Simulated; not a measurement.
The calculation used DFT PBE, scalar-relativistic, plane waves, PAW. Cutoff 420 eV, Γ-centred meshes of about 0.25 Å⁻¹ or finer for metals and 0.3 Å⁻¹ for insulators (2π included), Gaussian smearing. No spin polarisation.

Temperature and zero-point effects are left out.

Two forms of Nb2SiO2 were relaxed alike.

A.

```cif
data_structure
_symmetry_space_group_name_H-M 'P6_3/mmc'
_symmetry_Int_Tables_number 194
_cell_length_a 3.0154
_cell_length_b 3.0154
_cell_length_c 19.2320
_cell_angle_alpha 90.000
_cell_angle_beta 90.000
_cell_angle_gamma 120.000
_cell_volume 151.44
loop_
_atom_site_label
_atom_site_type_symbol
_atom_site_symmetry_multiplicity
_atom_site_Wyckoff_symbol
_atom_site_fract_x
_atom_site_fract_y
_atom_site_fract_z
_atom_site_occupancy
Nb1 Nb 4 f 0.66667 0.33333 0.35661 1
Si1 Si 2 c 0.33333 0.66667 0.25000 1
O1 O 4 f 0.33333 0.66667 0.41605 1
```

B.

```cif
data_structure
_symmetry_space_group_name_H-M 'I4/mmm'
_symmetry_Int_Tables_number 139
_cell_length_a 2.8814
_cell_length_b 2.8814
_cell_length_c 14.3718
_cell_angle_alpha 90.000
_cell_angle_beta 90.000
_cell_angle_gamma 90.000
_cell_volume 119.32
loop_
_atom_site_label
_atom_site_type_symbol
_atom_site_symmetry_multiplicity
_atom_site_Wyckoff_symbol
_atom_site_fract_x
_atom_site_fract_y
_atom_site_fract_z
_atom_site_occupancy
Nb1 Nb 4 e 0.00000 0.00000 0.13763 1
Si1 Si 2 b 0.50000 0.50000 0.00000 1
O1 O 4 e 0.50000 0.50000 0.19676 1
```

Task: Which form is favoured at zero pressure, and by what margin per atom?

Result: A is lower, by 64 meV/atom. A has space group P6_3/mmc (No. 194), 15.1 Å³/atom and no gap on its mesh; B has space group I4/mmm (No. 139), 11.9 Å³/atom and no gap. The shortest distance is 2.08 Å (Nb–O) in A and 2.21 Å (Nb–O) in B. In A, Nb is surrounded by 3 O at 2.08 Å, 3 Si at 2.69 Å and 6 Nb at 3.02 Å; Si has 6 Nb at 2.69 Å, 6 Si at 3.02 Å and 2 O at 3.19 Å; O is surrounded by 3 Nb at 2.08 Å, 6 O at 3.02 Å and 1 Si at 3.19 Å. In B, around Nb lie 4 O at 2.21 Å, 1 O at 2.38 Å, 4 Si at 2.84 Å and 4 Nb at 2.88 Å; Si is surrounded by 2 O at 2.83 Å, 8 Nb at 2.84 Å and 4 Si at 2.88 Å; around O lie 4 Nb at 2.21 Å, 1 Nb at 2.38 Å, 4 O at 2.55 Å, 1 Si at 2.83 Å and 4 O at 2.88 Å. Both come from trial cells of a structure search, whose lowest cell (I4/mmm, 12.8 Å³/atom) lies 19 meV/atom below the lower of the two.

Weakly bound directions are ill-defined at this level, which has no dispersion term (P6_3/mmc), and this can change margins and order among such cells. Cells relaxed within their symmetry can be saddle points. Some structure types and database cells were kept out of the candidates from the start, so a known form may be missing.

Cost: 3 of the runs behind this (PBE cell relaxation; inputs of 5 to 10 atoms) took 28 s to 3 min of wall time each, on one thread of Intel Xeon Platinum 8488C (Sapphire Rapids). Launch command: `dft run input.yaml --threads 1 --pin off --max-ram 2560MiB --backend cpu --events-out ev --progress --plain --runs-dir out`. The hosts were shared, and the program was a development build.
